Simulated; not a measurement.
An input:

```yaml
crystal:
  lattice:
    - [1.4906372888, 0.8606198399, 7.2545089762]
    - [-1.4906372888, 0.8606198399, 7.2545089762]
    - [0.0, -1.7212396799, 7.2545089762]
  atoms:
    - { symbol: Li, position: [0.0, 1.0, 1.0] }
    - { symbol: Li, position: [0.2221855009, 0.2221855009, 0.2221855009] }
    - { symbol: Li, position: [0.7778144991, 0.7778144991, 0.7778144991] }
hamiltonian:
  xc: pbe
  pseudopotentials:
    kind: paw
    paw:
      Li: "pseudopotentials/Li.paw"
basis:
  ecutwfc: 420
  fft_grid_basis: typed
kpoints:
  mp_grid: { grid: [16, 16, 16], shift: [0, 0, 0] }
magnetization:
  spin_polarized: false
scf:
  occupations: { method: fermi_dirac, width: 0.1 }
output:
  stress: true
```

Output

```
Engine: dft, x86_64-unknown-linux-gnu
Pseudopotentials: kind: paw
Pseudopotential: Li, paw, valence charge 3, recommended cutoff 420 eV (normal) 
Functional definition: PBE
  parameter kappa = 0.804
  parameter beta = 0.06672455060314922
  exchange = pbe_x(kappa = kappa, mu = beta*pi^2/3)
  correlation = pbe_c(beta = beta)
Crystal: 3 atoms, lattice volume = 55.840 Å³
Basis set: ecut = 420 eV, 1069 PW (Γ)
Bands: 9, of which v1, the nominal top of the filled ones, is band 5 counted from 1 (4 counted from 0)
Symmetry: 12 space group operations
Space group: R-3m (ITA 166), of the structure as read, at distance tolerance 3.8e-5 Å
k-points: 417 of 4096
Non-local potential: Li, projectors of the file, l = 0: 3, l = 1: 2, l = 2: 1
PAW form: soft (Blöchl's): semilocal exchange-correlation on the pseudo side does not see the compensation charge
PAW one-centre angular grid: Li, 110 points (default); XC on 64 Gauss nodes
Initial density: superposition of atomic densities (neutral atoms: chi_scale 0, normalization atom), corrected by the library's trained network
Initial wavefunctions: pseudopotential atomic-orbital guess
Functional: x = pbe(κ = 0.804, μ = 0.2195149727645171), c = pbe(β = 0.06672455060314922)
SCF iter   1: F=—  HF=-614.070750 eV  |F-HF|=—  |Δ(HF+E_count)|=         —  Δρ=1.93e-4  dr2=2.61e-5  ethr=1.77e-3  ⟨swp⟩=4.1  Hψ=21964  notcnv=0
SCF iter   2: F=—  HF=-614.070637 eV  |F-HF|=—  |Δ(HF+E_count)|=   1.13e-4  Δρ=1.27e-4  dr2=1.12e-5  ethr=2.90e-7  ⟨swp⟩=2.4  Hψ=8730  notcnv=0
SCF iter   3: F=—  HF=-614.070639 eV  |F-HF|=—  |Δ(HF+E_count)|=   2.58e-6  Δρ=2.35e-5  dr2=2.39e-6  ethr=1.24e-7  ⟨swp⟩=1.8  Hψ=4428  notcnv=0
SCF iter   4: F=—  HF=-614.070639 eV  |F-HF|=—  |Δ(HF+E_count)|=   2.58e-7  Δρ=2.58e-5  dr2=3.98e-6  ethr=2.66e-8  ⟨swp⟩=1.2  Hψ=3859  notcnv=0
SCF iter   5: F=—  HF=-614.070639 eV  |F-HF|=—  |Δ(HF+E_count)|=   5.74e-7  Δρ=9.76e-6  dr2=4.89e-7  ethr=2.66e-8  ⟨swp⟩=1.0  Hψ=3753  notcnv=0
SCF iter   6: F=-614.070639 eV  HF=-614.070639 eV  |F-HF|=1.63e-8  |Δ(HF+E_count)|=   8.56e-8  Δρ=1.90e-6  dr2=1.87e-8  ethr=1.11e-9  ⟨swp⟩=2.0  Hψ=11138  notcnv=0
SCF 1 converged in 6 iterations: F = -614.070639 eV  dr2 = 1.87e-8
SCF converged after 6 iterations
Free energy (F): -614.070639 eV
Harris-Foulkes:  -614.070639 eV  (|F-HF|=1.63e-8)
Internal energy: -614.026607 eV  (E = F + TS)
E sigma→0 (E₀):  -614.048623 eV
Entropy (-TS):   -0.044032 eV (-14.677 meV/atom)
Fermi energy:    1.297858 eV
--- Per-component energies (eV) ---
  E_band       = -270.617352
  E_kinetic    = 64.544511
  E_local      = -388.615615  (includes V_loc(G=0)·N_el)
  E_nonlocal   = -99.614794
  E_hartree    = 115.200236
  E_xc         = -30.618131
  E_vxc        = -39.429060  (∫ρ·V_xc dr)
  E_paw        = -63.069005  (= ΣΔE_a)
  E_vpaw       = -37.902812  (= ΣTr[D̂ρ^β])
  E_aug_tail   = 0.000019  (compensation charges beyond the density's cutoff)
  E_ewald      = -211.853828
  E_smearing   = -0.044032  (= −TS)
  E_closure    = 0.000000  (closes the sum)
  Σ components = -614.070639   (vs F -614.070639, Δ=0.00e0)
--- Stress (GPa, compression-positive) ---
        1.254753       0.000000       0.000000
        0.000000       1.254753      -0.000000
        0.000000      -0.000000       1.476135
  P = ⅓ Tr σ = 1.3285 GPa (13.285 kbar)
```

Timing: the PBE equation of state behind this (3 atoms in its input) took 30 s of wall time on one thread (processor not recorded). The program was a development build.
